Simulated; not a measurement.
## CuPt: rattling a relaxed structure

The cell was found from a structure generator's guess, not taken from experiment.

Theory: DFT PBE, scalar-relativistic, plane waves, PAW. Settings: cutoff 420 eV, Γ-centred mesh 16×16×8 on the computed 4-atom cell, Gaussian smearing of 0.10 eV; no spin polarisation.

The cell below (4 atoms, space group P4/nmm (No. 129)) is relaxed within its symmetry.

```
CELL_PARAMETERS angstrom
2.77261 0.00000 0.00000
0.00000 2.77261 0.00000
0.00000 0.00000 7.19640
ATOMIC_POSITIONS crystal
Cu 0.00000 0.50000 0.38971
Cu 0.50000 0.00000 0.61029
Pt 0.00000 0.50000 0.85756
Pt 0.50000 0.00000 0.14244
```

For the test a repeat of it with 8 atoms (edges 2.77, 2.77, 14.39 Å) was strained at random (σ = 1.5 % a component), the atoms were moved at random (σ = 0.10 Å), and all was relaxed again on a coarse 8×8×2 mesh (in the run’s order of axes) with 0.20 eV smearing, with no symmetry imposed.

These runs have no spin–orbit coupling, which can matter for Pt.

**Question.** Is the structure stable against such a distortion?

**Answer.** It returns, within 1 meV/atom of the unmoved cell on that mesh and with the same symmetry when read at 0.1 Å. So it is stable against the distortions that fit this cell and that this random move excites. Modes that don't fit the cell aren't tested.

Wall time of the runs, where recorded: PBE single point (8 atoms), 15 s; PBE cell relaxation (2 runs, 4 to 8 atoms), 2.1 to 7 min each. They ran on one thread of Arm Neoverse V2. Launch command: `dft run input.yaml --threads 1 --pin off --max-ram 2560MiB --backend cpu --events-out ev --progress --plain --runs-dir out`. This isn't a like-for-like benchmark. The hosts were shared with other jobs. The program was a development build.
